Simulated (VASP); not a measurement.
Runs of VASP 6.6.1 on BeSe. It takes space group P6_3mc (No. 186, hexagonal). The conventional cell has a = 3.640 Å, b = 3.640 Å, c = 6.003 Å, α = 90.00°, β = 90.00°, γ = 120.00°. Be (site symmetry 3m) is surrounded by 4 Se at 2.23 to 2.24 Å. Around Se (site symmetry 3m) lie 4 Be at 2.23 to 2.24 Å. The cell was built by a generator and needn't be a form met in nature.

```csv
level,k mesh,smearing,exchange at q = 0,grid for exact exchange (PRECFOCK),share of exact exchange,screening parameter,mesh quality,gap on the mesh (eV),pressure (GPa),largest force (eV/Å)
PBE-based screened hybrid,6 × 6 × 2,gaussian 0.01 eV,truncated,Normal,0.75,0.5,coarse,4.53,-2.6,(a)
PBE,6 × 6 × 4,gaussian 0.5 eV,-,-,-,-,not flagged,3.28,0.9,-
PBE,6 × 6 × 4,gaussian 0.01 eV,-,-,-,-,not flagged,3.28,0.9,-
HSE06,6 × 6 × 2,gaussian 0.01 eV,truncated,Normal,-,0.2079 1/A,coarse,4.13,(b),0.01
```

Alike in all rows: task single point; potentials or basis VASP PAW PBE potentials, release 64 (Be, Se); no spin polarisation; cell as given; cutoff (eV) 520.

Q: Estimate the missing entries.

A: (a) 0.02; (b) -0.8.

Caveats: some runs use coarse meshes; the PAW data sets were made with another functional, which shifts forces and pressure a little (some runs).

A k mesh can miss the band edges, and the runs leave out spin-orbit coupling on Se.

Time and hardware: 4 timed runs behind this (inputs of 4 atoms) took 9.8 s to 9.9 min of wall time each, on one MPI rank of Intel Xeon 6975P-C (Granite Rapids). Among them: PBE single point (2 runs), 9.8 to 11 s each; HSE06 single point, 6.8 min. Launch command: `mpirun -np 1 vasp_std > vasp.out`. This isn't a like-for-like benchmark. The hosts were shared with other jobs, which can slow a run.
